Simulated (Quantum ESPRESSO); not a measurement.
CrB, 2 atoms in the cell. Symmetry: Fm-3m, No. 225, cubic system. The conventional cell has a = 4.159 Å, b = 4.159 Å, c = 4.159 Å, α = 90.00°, β = 90.00°, γ = 90.00°. Cr (site symmetry m-3m) is surrounded by 6 B at 2.08 Å. B (site symmetry m-3m) is surrounded by 6 Cr at 2.08 Å. The cell was built by a generator and needn't be a form met in nature.

* Program: Quantum ESPRESSO 7.5
* Task: phonons
* Functional: PW91
* Potentials or basis: GBRV 1.5 PBE
* Cutoff: 612 eV
* Density cutoff: 4898 eV
* k mesh: 9 × 9 × 9
* Occupations: cold, width 0.2 eV
* Spin: collinear spin, ferromagnetic start
* Starting moments: [3.0, 0.0] μB
* Mixing beta: 0.3
* Most SCF iterations: 120
* SCF threshold: 4e-10 Ry

Potentials or basis: GBRV 1.5 PBE.

Launch:

```sh
$ OMP_NUM_THREADS=1 pw.x -in pw.in > pw.out
$ OMP_NUM_THREADS=1 pw.x -in relax.in > relax.out
$ OMP_NUM_THREADS=1 pw.x -in scf2.in > scf2.out
$ OMP_NUM_THREADS=1 ph.x -in ph.in > ph.out
$ OMP_NUM_THREADS=1 dynmat.x -in dynmat.in > dynmat.out
```

Hardware: 1 thread of Arm Neoverse V2, on a shared host.

Question: How long does it take, and how much memory?

Answer: It took 3.3 min on 1 thread of Arm Neoverse V2, on a shared host, peak memory 0.1 GiB. Counts: scf iterations 62, k pools 1, bands 18, ion steps 3, k points 35, g dense 14067.
